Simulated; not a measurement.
Computed with DFT PBE, scalar-relativistic, plane waves, PAW. Settings: cutoff 420 eV, Γ-centred meshes spaced at most about 0.3 Å⁻¹, and about 0.25 Å⁻¹ or finer for metals (2π included), Gaussian smearing. No spin polarisation in the final relaxations.

All energies are static (0 K, no zero-point motion).

Two relaxed structures of HfTiO₄:

A.

Space group I4mm (No. 107). a = 5.403 Å, b = 5.403 Å, c = 5.681 Å, α = 90.00°, β = 90.00°, γ = 90.00°
| atom | site | symmetry | x | y | z |
| --- | --- | --- | --- | --- | --- |
| Hf | 2a | 4mm | 0.0000 | 0.0000 | 0.4565 |
| Ti | 2a | 4mm | 0.0000 | 0.0000 | 0.0260 |
| O | 8d | .m. | 0.2933 | 0.0000 | 0.2201 |

B.

Space group I4/mmm (No. 139). a = 4.837 Å, b = 4.837 Å, c = 5.416 Å, α = 90.00°, β = 90.00°, γ = 90.00°
| atom | site | symmetry | x | y | z |
| --- | --- | --- | --- | --- | --- |
| Hf | 2a | 4/mmm | 0.0000 | 0.0000 | 0.0000 |
| Ti | 2b | 4/mmm | 0.0000 | 0.0000 | 0.5000 |
| O | 8f | ..2/m | 0.2500 | 0.2500 | 0.2500 |

Question: Which is lower in energy, and by how much?

Answer: B is lower, by 1.10 eV/atom. A has space group I4mm (No. 107), 13.8 Å³/atom and no gap on its mesh; B has space group I4/mmm (No. 139), 10.6 Å³/atom and no gap. Counting O atoms around Hf and Ti (those within 1.25 times the shortest such distance or 1.15 times the sum of covalent radii), A has Hf 4, Ti 4 and B has Hf 8, Ti 8. The denser one is the lower, and pressure would at first widen the difference. Both come from invented guesses.

These runs have no spin–orbit coupling, which can matter for Hf. In such compounds of Ti a zero gap at this level may well be an artefact, since no Hubbard U is applied. Cells relaxed within their symmetry can be saddle points.

Cost: of two of the runs behind this (PBE cell relaxation; inputs of 6 atoms), the shorter took 38 s of wall time and the longer 1.7 min, on one thread of Intel Xeon 6975P-C (Granite Rapids). Launch command: `dft run input.yaml --threads 1 --pin off --max-ram 2560MiB --backend cpu --events-out ev --progress --plain --runs-dir out`. The hosts were shared with other jobs. The program was a development build.
